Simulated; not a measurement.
# TaBe (P1): convergence with n extra bands

Aim: find how far n extra bands must go before the results for TaBe settle, at PBE. This setting moves, with any that are tied to it; all else stays.

Everything below comes from runs of the program. Logs are shortened: lines on timing, memory, paths and dates and some standing lists are left out, and cuts for length are marked.

## (1) The cell of the first run

The typed cell holds 2 atoms: a = 3.065 Å, b = 3.065 Å, c = 3.065 Å, α = 60.00°, β = 60.00°, γ = 60.00°.

The cell was built by a generator and needn't be a form met in nature.

The cell isn't the ideal one: atoms moved at random, drawn with an rms of 0.05 Å.

## (2) With n extra bands 1

input.yaml reads:

```yaml
crystal:
  lattice:
    - [0.0, 2.16700457, 2.16700457]
    - [2.16700457, 0.0, 2.16700457]
    - [2.16700457, 2.16700457, 0.0]
  atoms:
    - { symbol: Ta, position: [0.501969, 0.507296, 0.505811] }
    - { symbol: Be, position: [0.01072, -0.011994, 0.000873] }
hamiltonian:
  xc: pbe
  pseudopotentials: { kind: paw }
kpoints:
  mp_grid: { grid: [8, 8, 8] }
scf:
  occupations: { method: methfessel_paxton, width: 0.1 }
  n_extra_bands: 1
output:
  forces: true
  stress: true
  eigenvalues: true
```

Potentials or basis: built-in PAW.

Run with:

```console
dft run input.yaml --threads 2 --pin off --max-ram 5632MiB --backend cpu --events-out ev --progress --plain --runs-dir out
```

Run time: 2.8 s. Hardware: 2 threads of Intel Xeon Platinum 8175M at 2.50GHz (Skylake/Cascade Lake), shared host; peak memory 0.39 GiB.

What came out:

| Property | Result |
| --- | --- |
| Free energy | -10022.7082 eV |
| Pressure | 91.2 GPa |
| Largest force | 1.169 eV/Å |
| Band gap on the k mesh | none (metal or under the smearing width) |

## (3) With n extra bands 2

input.yaml: that of step 2 with these lines changed.

```diff
@@ -15,3 +15,3 @@
   occupations: { method: methfessel_paxton, width: 0.1 }
-  n_extra_bands: 1
+  n_extra_bands: 2
 output:
```

Potentials or basis: built-in PAW.

Run with:

```console
dft run input.yaml --threads 2 --pin off --max-ram 5632MiB --backend cpu --events-out ev --progress --plain --runs-dir out
```

Run time: 2.7 s. Hardware: 2 threads of Intel Xeon Platinum 8175M at 2.50GHz (Skylake/Cascade Lake), shared host; peak memory 0.4 GiB.

What came out:

* Free energy: -10022.7082 eV
* Pressure: 91.2 GPa
* Largest force: 1.169 eV/Å
* Band gap on the k mesh: none (metal or under the smearing width)

## (4) With n extra bands 4

input.yaml: that of step 3 with these lines changed.

```diff
@@ -15,3 +15,3 @@
   occupations: { method: methfessel_paxton, width: 0.1 }
-  n_extra_bands: 2
+  n_extra_bands: 4
 output:
```

Run with:

```console
dft run input.yaml --threads 2 --pin off --max-ram 5632MiB --backend cpu --events-out ev --progress --plain --runs-dir out
```

It took 3 s on 2 threads of Intel Xeon Platinum 8175M at 2.50GHz (Skylake/Cascade Lake), shared host; peak memory 0.41 GiB.

What came out:

```yaml
Free_energy: -10022.7082 eV
Pressure: 91.2 GPa
Largest_force: 1.169 eV/Å
Band_gap_on_the_k_mesh: none (metal or under the smearing width)
```

## (5) With n extra bands 8

input.yaml: that of step 4 with these lines changed.

```diff
@@ -15,3 +15,3 @@
   occupations: { method: methfessel_paxton, width: 0.1 }
-  n_extra_bands: 4
+  n_extra_bands: 8
 output:
```

Run with:

```console
dft run input.yaml --threads 2 --pin off --max-ram 5632MiB --backend cpu --events-out ev --progress --plain --runs-dir out
```

Run time: 3.5 s. Hardware: 2 threads of Intel Xeon Platinum 8175M at 2.50GHz (Skylake/Cascade Lake), shared host; peak memory 0.42 GiB.

The run converged. Its results:

* Free energy: -10022.7082 eV
* Pressure: 91.2 GPa
* Largest force: 1.169 eV/Å
* Band gap on the k mesh: none (metal or under the smearing width)

## (6) With n extra bands 16

input.yaml: that of step 5 with these lines changed.

```diff
@@ -15,3 +15,3 @@
   occupations: { method: methfessel_paxton, width: 0.1 }
-  n_extra_bands: 8
+  n_extra_bands: 16
 output:
```

Potentials or basis: built-in PAW.

Run with:

```console
dft run input.yaml --threads 2 --pin off --max-ram 5632MiB --backend cpu --events-out ev --progress --plain --runs-dir out
```

Wall time 4.2 s (2 threads of Intel Xeon Platinum 8175M at 2.50GHz (Skylake/Cascade Lake), shared host); peak memory 0.46 GiB.

Results (log left out):

* Free energy: -10022.7082 eV
* Pressure: 91.2 GPa
* Largest force: 1.169 eV/Å
* Band gap on the k mesh: none (metal or under the smearing width)

## (7) With n extra bands 32

input.yaml: that of step 6 with these lines changed.

```diff
@@ -15,3 +15,3 @@
   occupations: { method: methfessel_paxton, width: 0.1 }
-  n_extra_bands: 16
+  n_extra_bands: 32
 output:
```

Potentials or basis: built-in PAW.

Run with:

```console
dft run input.yaml --threads 2 --pin off --max-ram 5632MiB --backend cpu --events-out ev --progress --plain --runs-dir out
```

Log:

```text
Warning: RAYON_NUM_THREADS=2 ignored (pool sized by the plan → 2); use --threads N
scf.n_extra_bands = 32 over 8 filled bands (N_el = 15.0): the run solves 40 bands
Engine: dft, x86_64-unknown-linux-gnu
Pseudopotentials: kind: paw
Pseudopotential: Ta, paw, valence charge 13, recommended cutoff 420 eV (normal), Ta.paw
Pseudopotential: Be, paw, valence charge 2, recommended cutoff 420 eV (normal), Be.paw
Functional definition: PBE
  parameter kappa = 0.804
  parameter beta = 0.06672455060314922
  exchange = pbe_x(kappa = kappa, mu = beta*pi^2/3)
  correlation = pbe_c(beta = beta)
Crystal: 2 atoms, lattice volume = 20.352 Å³
Basis set: ecut = 420 eV, 411 PW (Γ), exchange–correlation on 48×48×48 points (8 copies of the dense FFT grid, shifted against one another)
Bands: 40, of which v1, the nominal top of the filled ones, is band 8 counted from 1 (7 counted from 0)
Symmetry: 1 space group operations
Space group: P1 (ITA 1), of the structure as read, at distance tolerance 2.7e-5 Å
k-points: 260 of 512 (time reversal used)
Non-local potential: Ta, projectors of the file, l = 0: 3, l = 1: 2, l = 2: 2, l = 3: 1
Non-local potential: Be, projectors of the file, l = 0: 2, l = 1: 2, l = 2: 1
PAW form: soft (Blöchl's): semilocal exchange-correlation on the pseudo side does not see the compensation charge
PAW one-centre angular grid: Ta, 590 points (default); XC on 64 Gauss nodes
PAW one-centre angular grid: Be, 110 points (default); XC on 64 Gauss nodes
[... 15 lines left out ...]
Harris-Foulkes:  -10022.708234 eV  (|F-HF|=1.37e-9)
Internal energy: -10022.705806 eV  (E = F + TS)
E sigma→0 (E₀):  -10022.707627 eV
Entropy (-TS):   -0.002427 eV (-1.214 meV/atom)
Fermi energy:    19.088086 eV
Step filling:    the computed levels leave a gap of 0.0001 eV = 0.0 smearing widths at the electron count; against every level under it full and every level over it empty, smearing changes F+E_penalty+E_count by -2.545 meV and its σ→0 estimate by -1.938 meV
--- Per-component energies (eV) ---
  E_band       = -60.305020
  E_kinetic    = 402.470534
  E_local      = -533.637161  (includes V_loc(G=0)·N_el)
  E_nonlocal   = 24.824654
  E_hartree    = 197.635649
  E_xc         = -243.329341
  E_vxc        = -231.457475  (∫ρ·V_xc dr)
  E_paw        = -8459.000363  (= ΣΔE_a)
  E_vpaw       = -117.777719  (= ΣTr[D̂ρ^β])
  E_aug_tail   = 0.000169  (compensation charges beyond the density's cutoff)
  E_ewald      = -1411.669946
  E_smearing   = -0.002427  (= −TS)
  E_closure    = -0.000000  (closes the sum)
  Σ components = -10022.708234   (vs F -10022.708234, Δ=0.00e0)
--- Forces (eV/Å), atoms counted from 1 ---
  atom   1  Ta    -1.06145230     0.16636602    -0.46013166
  atom   2  Be     1.06146805    -0.16636687     0.46013632
  max |Σ_I F_I| component: 1.57e-5 eV/Å
--- Stress (GPa, compression-positive) ---
       91.888511       0.123389      -0.340375
        0.123389      90.751612       0.054758
       -0.340375       0.054758      90.941074
  P = ⅓ Tr σ = 91.1937 GPa (911.937 kbar)
--- Band table (eV; the first three rows and the last of 260) ---
  k-point 0: bands = ["-46.9280", "-13.2705", "-13.2667", "-13.2660", "10.1812", "19.6938", "19.6971", "19.7164", "21.9651", "22.0089", "26.4945", "26.5023", "26.5413", "30.8266", "41.9099", "47.1359", "47.1404", "47.1622", "49.2749", "49.2907", "49.2966", "54.5753", "54.5785", "60.7929", "60.7938", "60.8006", "62.3574", "65.4353", "65.4608", "65.6716", "69.6931", "69.7245", "77.4426", "77.4624", "77.4642", "81.4997", "81.5170", "81.5192", "81.9445", "85.5193"]
  k-point 1: bands = ["-46.9181", "-13.4091", "-13.2841", "-13.2829", "10.6850", "18.9927", "19.7514", "19.7654", "21.2512", "21.2633", "26.7094", "28.2751", "28.3735", "32.0560", "41.2609", "43.8775", "44.4811", "44.5035", "49.7445", "49.7536", "52.2336", "54.5629", "54.5709", "60.9311", "60.9428", "61.1298", "63.9667", "64.8584", "65.3740", "65.7704", "72.2165", "72.2493", "73.5755", "75.8342", "75.8408", "78.6266", "78.6367", "80.5276", "80.8755", "83.9013"]
  k-point 2: bands = ["-46.8942", "-13.7364", "-13.3231", "-13.3218", "11.8866", "17.9957", "18.7185", "18.7332", "21.9724", "21.9754", "27.0576", "31.6670", "31.7256", "34.1016", "38.2828", "40.0513", "40.0629", "44.0630", "49.5253", "49.5342", "53.6942", "55.2575", "55.2593", "57.5362", "57.5498", "61.3623", "61.9031", "69.3702", "70.1919", "70.7396", "71.1407", "71.2536", "71.4447", "73.4258", "73.4809", "75.9477", "76.0816", "79.1361", "79.1417", "80.6307"]
  k-point 259: bands = ["-46.8602", "-14.1728", "-13.3789", "-13.3752", "13.1021", "17.3274", "17.3331", "18.5211", "24.6953", "24.7049", "27.1482", "29.9958", "34.0130", "34.0355", "37.7196", "37.7588", "43.1289", "46.0175", "46.0957", "47.3570", "49.9367", "54.7037", "54.7090", "57.4729", "57.4778", "60.0596", "61.2305", "63.6429", "65.9879", "65.9994", "69.5196", "69.5569", "71.4436", "72.1211", "78.9173", "78.9928", "80.0414", "83.0584", "83.1588", "83.2676"]
```

Wall time 6.2 s (2 threads of Intel Xeon Platinum 8175M at 2.50GHz (Skylake/Cascade Lake), shared host); peak memory 0.52 GiB.

Results:

```
Free energy            : -10022.7082 eV
Pressure               : 91.2 GPa
Largest force          : 1.169 eV/Å
Band gap on the k mesh : none (metal or under the smearing width)
```

## (8) Summary

```
n extra bands  energy less the tightest run, at zero smearing (meV/atom)  SCF cycles  CPU time (s)  peak memory (GiB)
            1                                                       0.00           5           5.2               0.39
            2                                                       0.00           5           5.1                0.4
            4                                                       0.00           6           5.6               0.41
            8                                                       0.00           6           6.6               0.42
           16                                                       0.00           6           8.2               0.46
           32                                                       0.00           6            12               0.52
```

Against the tightest run, the energy stays within 1 meV/atom from 1 on. The tightest run that finished is the yardstick and may itself not be fully converged.
